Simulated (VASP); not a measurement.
# WO₃: screened Coulomb integrals of an active space by constrained RPA

WO₃, molecule in box, 4 atoms in the cell.

| Functional | Screened Coulomb integral, mean over all pairs of target states (eV) | Bare Coulomb integral, mean over all pairs (eV) | Screened exchange between different states, mean (eV) | Bare exchange between different states, mean (eV) |
|---|---|---|---|---|
| LDA | 6.96 | 9.10 | 0.06 | 0.06 |
| PBE | 6.92 | 9.05 | 0.05 | 0.06 |
| r2SCAN | 7.12 | 9.13 | 0.05 | 0.06 |
| PBE0 | 7.29 | 8.98 | 0.05 | 0.05 |
| HSE06 | 7.14 | 8.99 | 0.05 | 0.05 |

Limits: the molecule sits in a small periodic box, whose images bear on all the integrals, and no larger one was tried.

## Input of the first row

INCAR.step1:
```
ENCUT = 420
PREC = Accurate
ISMEAR = -1
SIGMA = 0.02
LASPH = True
EDIFF = 1E-7
GGA = CA
ALGO = Normal
NELM = 150
LWAVE = True
LCHARG = False
```

INCAR.step2, as INCAR.step1 but for:
```
- ALGO = Normal
- NELM = 150
+ ALGO = Exact
+ NELM = 1
+ NBANDS = 136
+ LOPTICS = True
```

INCAR.step3:
```
ENCUT = 420
PREC = Accurate
ISMEAR = -1
SIGMA = 0.02
LASPH = True
GGA = CA
ALGO = CRPA
NBANDS = 136
ENCUTGW = 90
PRECFOCK = Fast
LOCALIZED_BASIS = BLOCH
LWAVE = False
LCHARG = False
NCRPA_BANDS = 16 17
NTARGET_STATES = 16 17
```

KPOINTS:
```
k-points
0
Gamma
  1 1 1
```

POSCAR:
```
WO3
1.0
    6.4800000000      0.0000000000      0.0000000000
    0.0000000000      7.2400000000      0.0000000000
    0.0000000000      0.0000000000      7.6300000000
O W
3 1
Direct
    0.4124614200      0.5395165800      0.6724311900
    0.6144984600      0.3449723800      0.4117627900
    0.3855015400      0.6550276200      0.3275688100
    0.3925694300      0.4637016600      0.4600852000
```

Commands (each step's output is kept before the next begins):
```
cat potpaw_LDA.64/O_GW/POTCAR potpaw_LDA.64/W_sv_GW/POTCAR > POTCAR
cp INCAR.step1 INCAR
mpirun -np 4 vasp_std > vasp.out
cp INCAR.step2 INCAR
mpirun -np 4 vasp_std > vasp.out
cp INCAR.step3 INCAR
mpirun -np 4 vasp_std > vasp.out
```

Changes of the last row against the first:
```
(all steps)
- GGA = CA
+ GGA = PE
+ LHFCALC = True
+ HFSCREEN = 0.2
- cat potpaw_LDA.64/O_GW/POTCAR potpaw_LDA.64/W_sv_GW/POTCAR > POTCAR
+ cat potpaw_PBE.64/O_GW/POTCAR potpaw_PBE.64/W_sv_GW/POTCAR > POTCAR
```

VASP 6.6.1 took 664 s on 4 cores (Intel Xeon Platinum 8488C (Sapphire Rapids)), a shared host.
